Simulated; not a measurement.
Method: DFT PBE, scalar-relativistic, plane waves, PAW. All cells share a 420 eV cutoff and Γ-centred k meshes spaced at most about 0.3 Å⁻¹ (about 0.25 or finer for metals, 2π included). No spin polarisation in the final relaxations.

All energies are static (0 K, no zero-point motion).

Two forms of InAs were relaxed alike.

A.

Space group P4/nmm:1 (No. 129). a = 3.656 Å, b = 3.656 Å, c = 7.387 Å, α = 90.00°, β = 90.00°, γ = 90.00°
| atom | site | symmetry | x | y | z |
| --- | --- | --- | --- | --- | --- |
| In | 2c | 4mm | 0.0000 | 0.5000 | 0.8512 |
| As | 2c | 4mm | 0.0000 | 0.5000 | 0.4372 |

B.

Space group P4/mmm (No. 123). a = 3.474 Å, b = 3.474 Å, c = 3.807 Å, α = 90.00°, β = 90.00°, γ = 90.00°
```json
{"atom": "In", "site": "1b", "symmetry": "4/mmm", "x": "0.0000", "y": "0.0000", "z": "0.5000"}
{"atom": "As", "site": "1c", "symmetry": "4/mmm", "x": "0.5000", "y": "0.5000", "z": "0.0000"}
```

Question: Which is lower in energy, and by how much?

Answer: A is lower, by 86 meV/atom. A has space group P4/nmm (No. 129), 24.7 Å³/atom and no gap on its mesh; B has the tetragonally distorted caesium chloride type, space group P4/mmm (No. 123), 23.0 Å³/atom and no gap. Counting As atoms around In (those within 1.25 times the shortest such distance or 1.15 times the sum of covalent radii; a plus sign parts nearer from farther groups; the shortest distance is added where it is long for a bond), A has In 1+4 and B has In 8 from 3.1 Å. The lower one is the more open, so pressure narrows the difference. Even the lower one lies +0.10 eV/atom against the reference forms of the elements (uncorrected), so neither is stable at this level. Both come from invented guesses. A third cell relaxed alike, in P6_3/mmc, lies 85 meV/atom below the lower of the two. The part of the Crystallography Open Database at hand lists InAs in space group No. 216, which no cell shown has.

Cells relaxed within their symmetry can be saddle points.

Neither tetragonal cell offers InAs the bonding it prefers. With eight valence electrons per formula unit and a modest electronegativity difference, the compound favours tetrahedral sp³ bonds, as in its zinc-blende ground state. B instead spreads these electrons over eight long In–As contacts, and the weak ionicity gives little electrostatic return for such packing.

A is not simply a more open version of the same bonding. Its coordinates place As atoms in a puckered layer, closer to one another than to any In, with In double layers between. Its advantage therefore probably comes from As–As bonding and In–In metallic contacts rather than from stronger In–As bonds. This partial segregation into element-like layers also fits the absence of a gap.

The order of A and B thus ranks two unfavourable arrangements and says little about the cohesion of ordinary InAs. Nor does the smaller volume of B make it the expected high-pressure phase, since rock-salt-like structures would compete there.

Timing: 3 of the runs behind this (PBE cell relaxation; inputs of 2 to 4 atoms) needed 1.9 to 4 min of wall time each, on one thread of Arm Neoverse V1. Launch command: `dft run input.yaml --threads 1 --pin off --max-ram 2560MiB --backend cpu --events-out ev --progress --plain --runs-dir out`. The hosts were shared, and the program was a development build.
